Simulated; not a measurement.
**What DFT gives for NaBe3**

```
Na Be
1.0
     4.02871    2.35825   -0.04548
    -1.34961    2.36987   -0.00145
    -0.03431   -0.02241    4.11871
Na Be
1 3
Direct
  0.16637 0.51094 0.25521
  0.66398 0.98390 0.26977
  0.35327 0.99936 0.75761
  0.82907 0.47321 0.74634
```

Level: RPBE, no spin polarisation; 420 eV; 4×7×5 Γ-centred mesh; fermi-dirac occupations (width 0.1 eV); the program, fixed geometry.

Is the cell too large or too small?

The pressure is -1.9 GPa (compression positive), so with the atoms held at these fractions the cell would first shrink; the forces are large, so a full relaxation may end otherwise. The principal stresses -8.7, 1.2, 1.9 GPa differ, so its shape would change too.

Which element gives electrons and which takes them?

Bader charges in e: Na +0.69, Be -0.40 to -0.00. In the mean Na gives up most and Be takes most.

What happens at the Fermi level?

It is a metal, with about 1.5 states/eV a cell as the mean within 0.25 eV of the Fermi level.

Where is the largest force?

The largest is on Be3: 1.05 eV/Å, components (0.91, 0.52, 0.05). It makes 57° with the line to a nearest neighbour, Be2 at 2.50 Å.

Origin: a cell with a point defect, so it need not be a known compound. Caveats: the k mesh is coarse if the cell is a metal; forces of this functional can be a tenth off on these datasets.

Cost: the run behind this (4 atoms in its input) took 32 s of wall time on 2 threads of Arm Neoverse N1. Command: `dft run input.yaml --threads 2 --pin off --max-ram 2560MiB --backend cpu --events-out ev --progress --plain --runs-dir out`. The host was shared with other jobs. The program was a development build.
